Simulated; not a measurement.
## Calculated 14N nuclear quadrupole resonance for TaNO at a changed volume

Cell: an entry of the Crystallography Open Database (COD), relaxed with PBE at fixed cell and then changed (volume scaled by 0.94, ions relaxed).

```cif
data_TaNO
_symmetry_space_group_name_H-M 'P2_1/c'
_symmetry_Int_Tables_number 14
_cell_length_a 4.8881
_cell_length_b 4.9469
_cell_length_c 5.0938
_cell_angle_alpha 90.000
_cell_angle_beta 99.800
_cell_angle_gamma 90.000
loop_
_atom_site_label
_atom_site_type_symbol
_atom_site_symmetry_multiplicity
_atom_site_Wyckoff_symbol
_atom_site_fract_x
_atom_site_fract_y
_atom_site_fract_z
Ta Ta 4 e 0.2949 0.0460 0.2150
N N 4 e 0.4357 0.7564 0.4831
O O 4 e 0.0638 0.3309 0.3406
```

One atom of each set is listed.

All values are calculated (DFT, PBE, plane waves and PAW, scalar-relativistic, 420 eV cutoff, Γ-centred 6×6×6 k-points, Fermi–Dirac smearing 0.02 eV), not measured.

14N: I = 1, Q = 20.44 mb (year-2017 value). Static lattice, zero field.

(1) The simulated lines lie at 0.196, 0.305, 0.501 MHz. What are |C_Q|, η and |V_zz| at N?

## Answers

(1) For I = 1 the lines are ν± = (3/4)|C_Q|(1 ± η/3) and ν₀ = |C_Q|η/2. Here |C_Q| = 0.537 MHz, η = 0.73 and |V_zz| = 1.09 × 10²¹ V/m². The calculation gives V_zz positive; the lines don't show the sign. The site has 4 Ta at 2.02–2.09 Å.

Without spin–orbit coupling the gradients at and beside Ta can be off by some per cent, at some sites by more. At this changed cell the PBE pressure is 23 GPa.

The relaxation (5 steps) took 59 s of wall time (3.5 min of CPU time) and 0.93 GiB at its peak, on 4 threads of Intel Xeon Platinum 8259CL CPU @ 2.50GHz (Skylake/Cascade Lake) (x86_64; 16 cores open to the job, memory cap 8.0 GiB, no GPU), a shared host with a load of 0.7 a core.
